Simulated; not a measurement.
Level of theory: DFT PBE, scalar-relativistic, plane waves, PAW. All cells share a 420 eV cutoff and Γ-centred k meshes spaced at most about 0.3 Å⁻¹ (about 0.25 or finer for metals, 2π included). No spin polarisation.

All energies are static (0 K, no zero-point motion).

Question: Which of these relaxed structures of Li4SiN2 is the lowest in energy?
A. Space group Imm2 (No. 44), orthorhombic, a = 3.391 Å, b = 7.258 Å, c = 7.346 Å. Li on its first site has 1 N at 2.15 Å, 3 Li at 2.22–2.31 Å, 2 N at 2.31 Å and 2 Si at 2.66 Å; Li on its second site has 2 N at 1.95 Å and 3 Li at 2.22–2.31 Å; Si is surrounded by 2 N at 1.70 Å and 6 Li at 2.66–2.72 Å; around N lie 1 Si at 1.70 Å, 2 Li at 1.95 Å, 1 Li at 2.15 Å and 2 Li at 2.31 Å.
B. Space group Cm (No. 8), monoclinic, a = 10.111 Å, b = 3.485 Å, c = 5.524 Å, β = 118.5°. Li on its first site is surrounded by 2 N at 1.96 Å, 3 Li at 2.30–2.32 Å, 1 N at 2.47 Å, 1 Si at 2.53 Å and 2 Li at 2.69 Å; around Li on its second site lie 3 N at 2.10–2.12 Å, 2 Li at 2.30 Å and 1 Li at 2.44 Å; around Si lie 2 N at 1.69 Å and 3 Li at 2.53 Å; N on its first site is surrounded by 1 Si at 1.69 Å, 2 Li at 1.96 Å, 2 Li at 2.11–2.12 Å and 2 Li at 2.37 Å; 3 more sites not described.
C. Space group Cm (No. 8), monoclinic, a = 12.056 Å, b = 3.021 Å, c = 5.380 Å, β = 90.3°. Li on its first site has 1 N at 2.16 Å and 2 Si at 2.49 Å; Li on its second site has 2 N at 1.96 Å, 1 N at 2.52 Å, 1 Li at 2.53 Å and 2 Si at 2.62 Å; Si has 1 N at 1.69 Å, 2 N at 1.82 Å, 5 Li at 2.49–2.62 Å and 2 Li at 2.77 Å; N on its first site is surrounded by 1 Si at 1.69 Å and 5 Li at 1.90–1.99 Å; 3 more sites not described.

Answer: B. The next of these, C, lies 22 meV/atom higher. Counting Li or Si atoms around N (for each partner element, those within 1.25 times its shortest distance or 1.15 times the sum of covalent radii, where it is the nearest in units of that sum or under 1.3; a plus sign parts groups by distance over the sum of covalent radii; a slash parts the counts of unlike sites): B has N 6/7; C has N 6/6+1; A has N 6. Origin: A and C, invented; B, invented, then shaken at random and relaxed again. The lowest form computed isn't among them: it has space group Cm (No. 8), 13.1 Å³/atom and lies 58 meV/atom below the best shown.

The k mesh leaves some 4 meV/atom of noise in the energy of each metallic cell. Cells relaxed within their symmetry can be saddle points. Some candidate types were left out of the draw beforehand, so a known form may be missing.
